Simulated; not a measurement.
**Two states of LiYbS2**

```
CELL_PARAMETERS angstrom
0.00000 6.50170 0.00000
-1.87688 1.08362 6.34680
1.87688 1.08362 6.34680
ATOMIC_POSITIONS crystal
S 0.37100 0.88700 0.88700
S 0.87100 0.38700 0.38700
S 0.12900 0.61300 0.61300
S 0.62900 0.11300 0.11300
Yb 0.00000 0.00000 0.00000
Yb 0.50000 0.50000 0.50000
Li 0.25000 0.25000 0.25000
Li 0.75000 0.75000 0.75000
```

Level: r2SCAN; 500 eV; 3×5×5 Γ-centred mesh; fermi-dirac occupations (width 0.0847 eV); the program, fixed geometry.

State A: Yb5 up, Yb6 down (collinear spin). State B: Yb5 up, Yb6 up (collinear spin).

Problem. Which state is lower, and how do they differ?

Solution. State A is lower by 2.0 meV an atom at zero smearing. So small a gap isn't resolved on this mesh where a state is a metal.

```json
{"state": "A", "free energy (meV/atom)": "0.0", "largest moment in a small sphere (μB)": "0.75", "net moment (μB/cell)": "0.00", "gap on mesh (eV)": "metal", "pressure (GPa)": "5.8", "largest force (eV/Å)": "1.30"}
{"state": "B", "free energy (meV/atom)": "1.6", "largest moment in a small sphere (μB)": "0.76", "net moment (μB/cell)": "1.81", "gap on mesh (eV)": "metal", "pressure (GPa)": "5.8", "largest force (eV/Å)": "1.31"}
```

Origin: a known structure type with other elements, at an estimated volume, so it need not be a known compound. Caveats: semilocal functionals often miss the gap of such magnets; the k mesh is coarse if the cell is a metal; f shells without a U or exact exchange are poorly placed.

Of two timed runs behind this (inputs of 8 atoms), the shorter took 4.9 min of wall time and the longer 5.5 min, on one thread (processor not recorded). The program was a development build.
